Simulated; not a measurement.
Relaxed sheet of GaSb (a trial structure of the honeycomb type), cell area A = 16.381 Å²:

```
Ga Sb
1.0
     4.34915    0.00000    0.00000
    -2.17458    3.76647    0.00000
     0.00000    0.00000   28.00000
Ga Sb
1 1
Direct
  0.33333 0.66667 0.51258
  0.66667 0.33333 0.48742
```

The calculation used DFT PBE+D3(BJ), scalar-relativistic, plane waves, PAW. Cutoff 420 eV; k points 12×12×1 on the computed 2-atom cell (Γ-centred); Gaussian smearing, width 0.01 eV; no spin polarisation. The sheet is isolated along c (Coulomb cut-off).

Under strain along x with y held, atoms relaxed, stress positive in compression; ΔE is the free energy at this smearing, of which the stress is the derivative:

| strain (%) | σxx (N/m) | σyy (N/m) | ΔE (meV/cell) | thickness (Å) |
| --- | --- | --- | --- | --- |
| -2 | 0.802 | 0.275 | 8.07 | 0.728 |
| +2 | -0.718 | -0.247 | 7.48 | 0.683 |

Question: Which in-plane elastic constants follow from the stresses?

Answer: Central differences over Δε = 0.04 give C11 = 38.0 N/m from the stress along the strain and C12 = 13.1 N/m from the stress across it. The sheet is hexagonal, so C22 = C11: Poisson's ratio is C12/C11 = 0.34, Young's modulus (C11² − C12²)/C11 = 34 N/m and the shear modulus (C11 − C12)/2 = 12.5 N/m.

Question: Do the energies agree?

Answer: The second difference [ΔE(−ε) + ΔE(+ε)]/(A·ε²) = (8.07 + 7.48) meV/(16.381 Å² × 0.0004) × 16.02 N/m per eV/Å² = 38.0 N/m should equal C11 = 38.0 N/m; they differ by 0.0 %, so the two routes agree. The stress in compression and in tension differ in size because of the third-order constants.

Question: The unstrained thickness between the outer atoms is 0.704 Å. How does it respond?

Answer: d ln t/dε = (0.683 − 0.728)/(0.704 × 0.04) = -1.60: the sheet thins as it is stretched, as its bonds turn towards the plane.

Question: The gap on the k mesh is 0.987 eV at −2 %, 0.941 eV unstrained and 0.734 eV at +2 %. What is its slope?

Answer: On the stretched side -103 meV a percent, on the compressed side -23 meV a percent. The slopes differ, though both band edges stay at the same k points of the mesh: the gap curves with strain, or bands of different character cross there.

The sheet resists in-plane strain only weakly, as expected for long, polar Ga–Sb bonds without the strong π bonding that stiffens graphene. Its low buckling offers a soft way to take up strain, but bond rotation is only part of the response: with bonds of fixed length, so shallow a sheet would have to flatten much faster than the computed -1.60. Most of the stretch therefore goes into lengthening the bonds, which also weakens the bonding–antibonding separation and probably drives the overall fall of the gap under tension.

The unequal slopes suggest a second contribution. If the valence top is the px,py doublet at Γ, common in such sheets, uniaxial strain of either sign splits it and raises its upper branch, reinforcing the closure in tension and opposing the opening in compression. Spin-orbit coupling, strong on Sb, would already split this doublet without strain and so round off the kink. The positive in-plane stiffnesses show resistance to homogeneous strain, not stability against phonons of finite wavelength.

Wall-clock times with 2 atoms in the input, where recorded: PBE+D3(BJ) relaxation (3 runs), 1.7 to 2.8 min each; PBE+D3(BJ) cell relaxation, 1.8 min. They ran on one thread of AMD EPYC 7R43 (Zen 3). Launch command: `dft run input.yaml --threads 1 --pin off --max-ram 2560MiB --backend cpu --events-out ev --progress --plain --runs-dir out`. Each time covers all that its run computed. The hosts were shared with other jobs. The program was a development build.
